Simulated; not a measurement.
**GdSe (rocksalt): equation of state**

One table from this session's results is given with a row withheld; the runs are named, their logs left out.

Computed with an electronic-structure code (DFT HSE06, scalar-relativistic, plane waves, PAW, unless a step's input says otherwise).

### Starting point

Symmetry: Fm-3m, No. 225, cubic system. The conventional cell has a = 5.805 Å, b = 5.805 Å, c = 5.805 Å, α = 90.00°, β = 90.00°, γ = 90.00°. Gd (site symmetry m-3m) has 6 Se at 2.90 Å as nearest neighbours. Se (site symmetry m-3m) is surrounded by 6 Gd at 2.90 Å.

Coordinates:

```
CELL_PARAMETERS angstrom
0.00000 2.90266 2.90266
2.90266 0.00000 2.90266
2.90266 2.90266 0.00000
ATOMIC_POSITIONS crystal
Gd 0.50000 0.50000 0.50000
Se 0.00000 0.00000 0.00000
```

This cell comes from an earlier session at HSE06: 24.456 Å³/atom at 0.00 GPa, on a 6×6×6 mesh.

Volume factors to run: 0.980, 1.020, 0.960, 1.040.

Set-up of the first run:

File input.yaml:

```yaml
crystal:
  lattice:
    - [0.0, 2.8831813013, 2.8831813013]
    - [2.8831813013, 0.0, 2.8831813013]
    - [2.8831813013, 2.8831813013, 0.0]
  atoms:
    - { symbol: Gd, position: [0.5, 0.5, 0.5], spin: 7.74 }
    - { symbol: Se, position: [0.0, 0.0, 0.0] }
basis:
  ecutwfc: 420
  ecutrho_ratio: 4
kpoints:
  mp_grid: { grid: [6, 6, 6] }
hamiltonian:
  xc: pbe
  hubbard:
    sites:
      - { species: Gd, l: f, u_eff: 6.0, starting_ns: start.occupation_matrices }
    ns_hold: { iters: 6 }
scf:
  occupations: { method: gaussian, width: 0.05 }
  lower_state_search: "off"
output:
  forces: true
  stress: true
  eigenvalues: true
  populations: true
  hubbard: { sites: [{ species: Gd, l: f }] }
magnetization:
  spin_polarized: true
```

start.occupation_matrices holds the open shells' occupation matrices from the neighbouring geometry.

Command:

```
dft run input.yaml --threads 4 --pin off --max-ram 8192MiB --backend cpu --events-out ev --progress --plain --runs-dir out
```

Among the steps run: A PBE+U start for the hybrid; At 0.980 of the relaxed volume; Scaling the volume by 1.020; Scaling the volume by 0.960; Volume × 1.040.

One of the session's tables, all rows but one given; the rest of the session is left out.

| volume (Å³/atom) | energy (meV/atom) | pressure (GPa) |
| --- | --- | --- |
| 23.478 | 10.96 | 3.72 |
| 23.967 | 2.64 | 1.76 |
| 24.456 | 0.00 | 0.00 |
| 24.945 | ? | ? |
| 25.434 | 9.51 | -3.01 |

Estimate the missing values for volume (Å³/atom) = 24.945.

Worked estimate for «energy (meV/atom)». A straight line through the neighbours (24.456, 0.00) and (25.434, 9.51) gives 0.00 + (9.51 − 0.00) × (24.945 − 24.456) / (25.434 − 24.456) = 4.75; a parabola fitted to 3 rows on both sides gives 2.29.

As computed: energy (meV/atom): 2.46; pressure (GPa): -1.58. In «energy (meV/atom)» the line misses by +2.29 and the parabola by -0.17.

volume (Å³/atom), energy (meV/atom) and a bar:
```
    23.48       11.0 ##############################
    23.97        2.6 #######
    24.46        0.0 
    24.95        2.5 #######
    25.43        9.5 ##########################
```

Caveats from the session: The program warned that the SCF threshold is loose for the stress of this hybrid run. For a metal under a hybrid functional this mesh is coarse. Warnings in the runs' records: filled band counts differ across k points, stability check not made, stress exchange threshold loose, stress scf threshold loose.

Wall times with 2 atoms in the input, where recorded: PBE+U single point (4 runs), 2.1 to 2.5 s each; HSE06 single point (5 runs), 47 s to 5.9 min each. They ran on 4 threads of Intel Xeon Platinum 8259CL (Skylake/Cascade Lake). This isn't a like-for-like benchmark. The hosts were shared, and the program was a development build.
